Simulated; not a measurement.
**Slab of hcp Hf (10-10), 6 layers**

The slab is cut from the hcp crystal, the stable phase, as relaxed on PAW files (22.36 Å³/atom), with 16 Å of vacuum and a dipole correction:

```xyz
6
Lattice="3.1978 0.0000 0.0000 0.0000 5.0491 0.0000 0.0000 0.0000 22.4618" Properties=species:S:1:pos:R:3 pbc="T T T"
Hf    2.3983    3.7869    8.0000
Hf    0.7994    1.2623    8.9231
Hf    0.7994    3.7869   10.7693
Hf    2.3983    1.2623   11.6925
Hf    2.3983    3.7869   13.5387
Hf    0.7994    1.2623   14.4618
```

All numbers are r²SCAN results (scalar-relativistic) from the program, with a Γ-centred 11×7×1 k mesh, Fermi–Dirac smearing of 0.1 eV, no spin polarisation. Methods: LAPW: all electrons, basis error target 1 meV/atom; PAW: frozen-core files, cutoff 500 eV.

The bulk energy comes from a cell in the slab's orientation on a 11×7×7 mesh. The surface energy is (E(slab) − N·E(bulk))/2A at zero smearing, the mean of both faces; thin slabs carry quantum-size effects.

Spin–orbit coupling is left out, which matters for the heavy atoms. The PAW files were made under PBE. The cell is 1×1, so reconstructions are forbidden.

Problem. As cut, the LAPW slab lies 4.190 eV above 6 atoms of bulk. What surface energy is that?

Solution. Over two faces of 16.15 Å² it is 129.8 meV/Å², and times 16.02 J/m² per eV/Å² that gives γ = 2.079 J/m².

| method | γ as cut (J/m²) | γ relaxed (J/m²) | Φ as cut (eV) | Φ relaxed (eV) |
| --- | --- | --- | --- | --- |
| LAPW | 2.079 | 2.046 | ? | ? |

Problem. What belongs in the row "LAPW", column "Φ relaxed (eV)"?

Solution. 3.86.

Problem. What belongs in the row "LAPW", column "Φ as cut (eV)"?

Solution. 3.78.

Problem. How do the spacings between the planes relax?

Solution. From the bottom face up: d12 -5.9 % of 0.923 Å, d23 -3.2 % of 1.846 Å, d34 -0.1 % of 0.923 Å, d45 -3.2 % of 1.846 Å, d56 -5.9 % of 0.923 Å.

Problem. What changes if the vacuum is set to 11 Å?

Solution. LAPW then gives: no gap, work function 3.86 eV; PAW: no gap, work function 3.86 eV. The program warns that the vacuum is too thin.

Problem. A 4f core hole is made on one atom of each kind in every 1×1 cell (PAW hole dataset, neutral cell, valence without spin). What does it cost by layer?

Solution. layer 1 15.91 eV, layer 2 15.54 eV, layer 3 15.57 eV. Shifts between layers mean more than the absolute values, and a whole layer of holes screens otherwise than one hole.

Problem. In the relaxed 1×1 cell, replace the outer, then the middle Hf by Ta, which changes a whole layer. What shift does this Z+1 picture give?

Solution. E(outer) − E(middle) = +0.41 eV by LAPW and +0.41 eV by PAW; a positive value puts the surface line at higher binding energy.

Timing: 13 timed runs behind this (inputs of 4 to 6 atoms) took 33 s to 8.3 min of wall time each (median 3.5 min), on 2 threads of Intel Xeon Platinum 8488C (Sapphire Rapids). Launch command: `dft run input.yaml --threads 2 --pin off --max-ram 4096MiB --backend cpu --events-out ev --progress --plain --runs-dir out`. The hosts were shared, and the program was a development build.
